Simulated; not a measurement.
Structure: CdSiAs₂ as one 8-atom ordering (I-42d) on the zincblende lattice, at its r2SCAN minimum. Space group I-42d (No. 122), tetragonal; conventional cell a = 5.916 Å, c = 10.947 Å, 23.95 Å³ an atom. Around Cd lie 4 As at 2.65 Å; around As lie 2 Si at 2.37 Å and 2 Cd at 2.65 Å; around Si lie 4 As at 2.37 Å.

3 runs of the program on this cell differ in the functional (and in the settings that go with it). Levels are in eV from each run's valence top; v1 is the last filled band, c1 the first empty one.

Run A, mean stress +2.0 GPa (compression positive):
```tsv
point	v5	v3	v1	c1	c2	c3
Γ	-2.03	-0.28	0.00	0.61	1.19	1.77
X	-1.85	-1.02	-0.53	1.19	1.19	2.52
P	-2.11	-0.99	-0.90	1.99	1.99	2.02
```

Run B, mean stress 0.0 GPa (compression positive):
```tsv
point	v5	v3	v1	c1	c2	c3
Γ	-2.08	-0.28	0.00	1.09	1.46	2.08
X	-1.91	-1.05	-0.54	1.55	1.55	2.87
P	-2.15	-1.02	-0.90	2.29	2.29	2.41
```

Run C, mean stress +0.1 GPa (compression positive):
```tsv
point	v5	v3	v1	c1	c2	c3
Γ	-2.21	-0.29	0.00	1.43	1.77	2.46
X	-2.00	-1.11	-0.58	1.91	1.91	3.32
P	-2.26	-1.07	-0.96	2.68	2.68	2.82
```

Task: Match the runs to PBE, r2SCAN, HSE06.

Result: A is PBE, B is r2SCAN, C is HSE06. In order of the gap: PBE 0.61, r2SCAN 1.09, HSE06 1.43 eV.

Simulation only: spin-unpolarised, and no claim that this is the phase found in nature.

Spin-orbit coupling is left out.

The program warns that its thresholds are loose for a hybrid's stress.
